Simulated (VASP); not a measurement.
A run of VASP 6.6.1 is set up as follows.

Contents of INCAR:

```
SYSTEM = SiS2
PREC     = Accurate       ! precision mode
ENCUT    = 520            ! plane-wave cutoff, eV
EDIFF    = 1E-6           ! SCF threshold, eV
ISMEAR   = 0              ! smearing method
SIGMA    = 0.01           ! smearing width, eV
LREAL    = .FALSE.        ! projectors in reciprocal space
LASPH    = .TRUE.         ! aspherical terms in the spheres
NELM     = 100            ! most SCF steps
ALGO     = Fast           ! electronic algorithm
ISIF     = 2              ! what is computed and relaxed
LWAVE    = .FALSE.        ! write WAVECAR
LCHARG   = .FALSE.        ! write CHGCAR
LDIPOL   = .TRUE.       
IDIPOL   = 3            
DIPOL    = 0.5 0.5 0.500
GGA      = PE             ! functional
IVDW     = 12             ! dispersion correction
NBANDS   = 15             ! bands
```

File KPOINTS:

```
Automatic mesh
0
G
  12 12 1
  0 0 0
```

POSCAR

```
SiS2
1.0
    3.3450878627      0.0000000000      0.0000000000
   -1.6725439313      2.8969310670      0.0000000000
    0.0000000000      0.0000000000     32.0000000000
Si S
1 2
Direct
    0.0000000000      0.0000000000      0.5000000000
    0.3333333333      0.6666666667      0.5455713066
    0.3333333333      0.6666666667      0.4544286934
```

Potentials or basis: VASP PAW PBE potentials, release 64 (Si, S).

Command:

```sh
$ cat potpaw_PBE.64/Si/POTCAR potpaw_PBE.64/S/POTCAR > POTCAR
$ mpirun -np 1 vasp_std > vasp.out
```

**Question.** What does it give for the band gap on the k mesh?

**Answer.** 0.27 eV, indirect (least direct gap 0.79 eV).

**Question.** What does it give for the dispersion energy per atom?

**Answer.** -0.237 eV.

**Question.** Estimate the largest force.

**Answer.** 0.025 eV/Å.

Forces in eV/Å, atoms in the order of the input:
```
Si   0.000  0.000  0.000
S    0.000  0.000 -0.025
S    0.000  0.000  0.025
```

Time and hardware: the PBE+D3(BJ) single point behind this (3 atoms in its input) needed 85 s of wall time on one MPI rank of Intel Xeon 6975P-C (Granite Rapids). The host was shared, so the time is rough.
